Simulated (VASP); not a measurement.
NaF, 4 atoms in the cell. The cell holds a slab with vacuum, 4 atoms: a = 3.319 Å, b = 3.319 Å, c = 16.347 Å, α = 90.00°, β = 90.00°, γ = 90.00°. The cell was built by a generator and needn't be a form met in nature.

```yaml
Program: VASP 6.6.1
Task: work function
Functional: PBE
Potentials_or_basis: VASP PAW PBE potentials, release 64 (Na_pv, F)
Cutoff: 520 eV
k_mesh: 8 × 8 × 1
Occupations: gaussian, width 0.03 eV
Spin: no spin polarisation
Dipole_correction: yes
Further_INCAR_settings: ALGO = Fast; EDIFF = 1e-07
```

Potentials or basis: VASP PAW PBE potentials, release 64 (Na_pv, F).

Run with:

```console
$ cat potpaw_PBE.64/Na_pv/POTCAR potpaw_PBE.64/F/POTCAR > POTCAR
$ mpirun -np 2 vasp_std > vasp.out
```

Hardware: 2 MPI ranks on Intel(R) Xeon(R) Platinum 8488C (Sapphire Rapids), on a shared host.

**Question.** How long does it take, and how much memory?

**Answer.** It took 62 s on 2 MPI ranks on Intel(R) Xeon(R) Platinum 8488C (Sapphire Rapids), on a shared host, peak memory 0.29 GiB a rank. Counts: scf iterations 23, k points 15.
